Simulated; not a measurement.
AlGa₃P₄ under compression: one row to predict

The structure comes from a generated guess, relaxed at this level; another structure or a mixture of phases may lie lower.

Method: DFT PBE, scalar-relativistic, plane waves, PAW. Plane waves to 420 eV, an 8×8×8 mesh through Γ for the 8-atom cell and 0.02 eV Gaussian smearing; no spin polarisation.

```
Al Ga P
1.0
    -2.75363    2.75363    5.50708
     2.75363   -2.75363    5.50708
     2.75363    2.75363   -5.50708
Al Ga P
1 3 4
Direct
  0.50000 0.50000 0.00000
  0.00000 0.00000 0.00000
  0.25000 0.75000 0.50000
  0.75000 0.25000 0.50000
  0.12565 0.12565 0.50078
  0.37513 0.87435 0.00000
  0.62487 0.62487 0.49922
  0.87435 0.37513 0.00000
```

The cell was set to several volumes, with shape and atoms relaxed at each where symmetry leaves them free. Pressure is positive in compression, and energies count from the lowest row.

```tsv
row	V (Å³/atom)	P (GPa)	ΔE (meV/atom)	gap on mesh (eV)
1	18.373	13.24	92.4	1.42
2	19.000	?	?	?
3	19.626	5.56	20.5	1.57
4	20.252	2.55	4.9	1.62
5	20.879	0.00	0.0	1.63
6	21.505	-2.17	4.3	1.54
7	22.131	-4.00	16.5	1.44
8	22.967	-6.01	42.8	1.17
```

Problem. Find B = −V·ΔP/ΔV from rows 4 and 6 and from rows 1 and 3, and from the two its slope B′ and its value B0 at zero pressure.

Solution. Rows 4 and 6 give −(20.252 + 21.505)/2 × (-2.17 − (2.55))/(21.505 − 20.252) = 78.6 GPa at a mean pressure of 0.19 GPa. Rows 1 and 3 give −(18.373 + 19.626)/2 × (5.56 − (13.24))/(19.626 − 18.373) = 116.5 GPa at a mean pressure of 9.40 GPa. So B′ = (116.5 − 78.6)/(9.40 − (0.19)) = 4.12 and B0 = 78.6 − 4.12 × (0.19) = 77.8 GPa. A third-order Birch–Murnaghan fit to all the energies gives B0 = 78.1 GPa and B′ = 4.4.

Problem. Estimate the pressure and energy of row 2.

Solution. From row 5, V0 = 20.879 × (1 + (0.00)/77.8) = 20.879 Å³/atom. Murnaghan's form P = (B0/B′)·[(V0/V)^B′ − 1] gives (77.8/4.12) × [(20.879/19.000)^4.12 − 1] = 8.97 GPa; the computed pressure is 9.09 GPa, so the estimate is off by -0.12 GPa. The work of compression from row 3, with the mean of the two pressures, gives ΔE = 20.5 + (8.97 + 5.56)/2 × (19.626 − 19.000)/160.2 × 1000 = 48.9 meV/atom (1 eV/Å³ = 160.2 GPa); the computed value is 49.0 meV/atom.

Problem. Fit the gap against pressure through the other rows and estimate it at the computed pressure of row 2.

Solution. Over the 7 rows the mean pressure is 1.3100 GPa and the mean gap is 1.484 eV. The sums of products of deviations are S_xx = 257.5 and S_xy = 1.917, so the slope is 1.917/257.5 = 0.007445 (r = 0.30, rms misfit 0.14 eV). At 9.09 GPa the line gives 1.484 + (0.007445) × (9.09 − 1.3100) = 1.54 eV. The computed value is 1.50 eV, so the line is off by +0.04 eV, less than the largest miss among the fitted rows (0.26 eV). The rows follow a line poorly: the gap bends, or the lowest transition changes along the series.

Kohn–Sham gaps at this level usually fall short of measured ones. All volumes keep the k mesh of the relaxed cell. A structure relaxed within its symmetry needn't be a true minimum.

The gap peaks near the relaxed volume, at 1.63 eV, and falls in both directions, to 1.42 eV at the strongest compression and 1.17 eV at the largest expansion. This is the pattern expected of an ordered relative of GaP and AlP. In such tetrahedral semiconductors, X-like conduction states move down relative to the valence-band top under pressure, while the antibonding, s-like Γ state moves up steeply. The lowest transition therefore probably involves X-derived states on the compressed side and gives way to other valleys on expansion. The steeper final drop suggests Γ character there, perhaps after an L-like interval.

The positive slope of the straight line is thus no pressure coefficient: it averages branches of opposite sign, and its close hit on row 2 is largely fortuitous. The compressed rows alone give a negative coefficient. Because the larger cell folds one X valley onto Γ, even a gap located at Γ would not by itself establish strong direct optical absorption.

Wall times with 8 atoms in the input, where recorded: PBE cell relaxation, 24 s; PBE fixed-volume relaxation (7 runs), 22 to 36 s each. They ran on 4 threads of Arm Neoverse V1. Launch command: `dft run input.yaml --threads 4 --pin off --max-ram 8192MiB --backend cpu --events-out ev --progress --plain --runs-dir out`. This isn't a like-for-like benchmark. The hosts were shared with other jobs. The program was a development build.
